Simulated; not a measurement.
Mg, simple cubic: geometry optimisation

These are results of an electronic-structure code, DFT, LDA (PW92), plane waves (420 eV) with PAW, scalar-relativistic, not measurements. (PAW data from PBE, frozen cores regenerated.)

k-point mesh 11×11×11, Fermi-Dirac smearing 0.1 eV, no spin polarisation. Cell and atoms relax.

Starting structure:

```xyz
1
Lattice="2.9278 0.0000 0.0000 0.0000 2.9278 0.0000 0.0000 0.0000 2.9278" Properties=species:S:1:pos:R:3 pbc="T T T"
Mg    0.0000    0.0000    0.0000
```

**Question.** What cell does the relaxation end in?

**Answer.** Pm-3m with a = 2.958 Å; 25.88 Å³ per atom against 25.10 at the start (3.1 %).

**Question.** How much energy does the relaxation gain?

**Answer.** 2.1 meV per atom.

Path of the relaxation (the plane waves are chosen anew near the end, which can shift the energy a little):

```
step  E − E(final) (meV/atom)  V (Å³/atom)  P (GPa)  max force (eV/Å)
   0                     2.06       25.096     0.85             0.000
   1                     0.25       25.621     0.28             0.000
   2                     0.02       25.885     0.01             0.000
   3                     0.00       25.885     0.01             0.000
```

Timing: the run behind this needed 1.1 s on 2 threads (processor not recorded). The program was a development build.
